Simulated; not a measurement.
All numbers below come from an electronic-structure code, DFT PBE, scalar-relativistic, plane waves, PAW. All cells share a 420 eV cutoff and Γ-centred k meshes spaced about 0.3 Å⁻¹ or finer (0.25 for metals, 2π included). No spin polarisation. Cell and atoms relax within the symmetry of the start, first on a coarse mesh.

One candidate of a structure search for WCl2 was a cell proposed by chemical analogy (P-3m1), with a guessed size:

```xyz
3
Lattice="3.5000 0.0000 0.0000 -1.7500 3.0311 0.0000 0.0000 0.0000 6.7000" Properties=species:S:1:pos:R:3 pbc="T T T"
W     0.0000    0.0000    0.0000
Cl    0.0000    2.0207    1.5410
Cl    1.7500    1.0104    5.1590
```

Question: Where does the relaxation end?

Answer: It goes from P-3m1 at 23.7 Å³/atom to P-3m1 at 21.6 Å³/atom. Conventional cell: a = 3.109 Å, c = 7.737 Å. Around W lie 6 Cl at 2.51 Å and 6 W at 3.11 Å; Cl is surrounded by 3 W at 2.51 Å and 6 Cl at 3.11 Å.

```cif
data_structure
_symmetry_space_group_name_H-M 'P-3m1'
_symmetry_Int_Tables_number 164
_cell_length_a 3.1086
_cell_length_b 3.1086
_cell_length_c 7.7371
_cell_angle_alpha 90.000
_cell_angle_beta 90.000
_cell_angle_gamma 120.000
_cell_volume 64.75
loop_
_atom_site_label
_atom_site_type_symbol
_atom_site_symmetry_multiplicity
_atom_site_Wyckoff_symbol
_atom_site_fract_x
_atom_site_fract_y
_atom_site_fract_z
_atom_site_occupancy
W1 W 1 a 0.00000 0.00000 0.00000 1
Cl1 Cl 2 d 0.33333 0.66667 0.22610 1
```

Question: How far does this end lie above the lowest WCl2 cell of the search, and what is that cell?

Answer: It lies 146 meV/atom above the lowest cell, which is no proven ground state. Space group P-1 (No. 2), triclinic, a = 5.773 Å, b = 6.390 Å, c = 8.142 Å, α = 87.6°, β = 86.1°, γ = 74.1°. W on its first site is surrounded by 5 Cl at 2.39–2.49 Å and 2 W at 2.80–2.92 Å; around W on its second site lie 5 Cl at 2.40–2.52 Å and 3 W at 2.79–2.92 Å; around Cl on its first site lie 2 W at 2.47–2.49 Å; around Cl on its second site lie 2 W at 2.41–2.42 Å; 2 more sites not described. Counting Cl atoms around W (those within 1.25 times the shortest such distance or 1.15 times the sum of covalent radii), the guess's end has W 6 and the lowest cell has W 5. The lowest cell has 24.0 Å³/atom and a gap of 0.49 eV on its mesh, against no gap for the guess's end.

No dispersion correction is applied, so the spacing and binding between layers, chains or molecules are poorly described (P-3m1, P-1), and this can change margins and order among such cells. These runs have no spin–orbit coupling, which can matter for W. Kohn–Sham gaps at this level usually fall short of measured ones. The guess's end is held by its symmetry and can be a saddle point. Some candidate types were left out of the draw beforehand, so a known form may be missing.

Run times: 3 of the runs behind this (PBE cell relaxation; inputs of 3 to 12 atoms) took 25 s to 5.3 min of wall time each, on 1 to 4 threads of AMD EPYC (Zen 3). Launch command of the longest: `dft run input.yaml --threads 4 --pin off --max-ram 10240MiB --backend cpu --events-out ev --progress --plain --runs-dir out`. The hosts were shared, so the times are rough. The program was a development build.
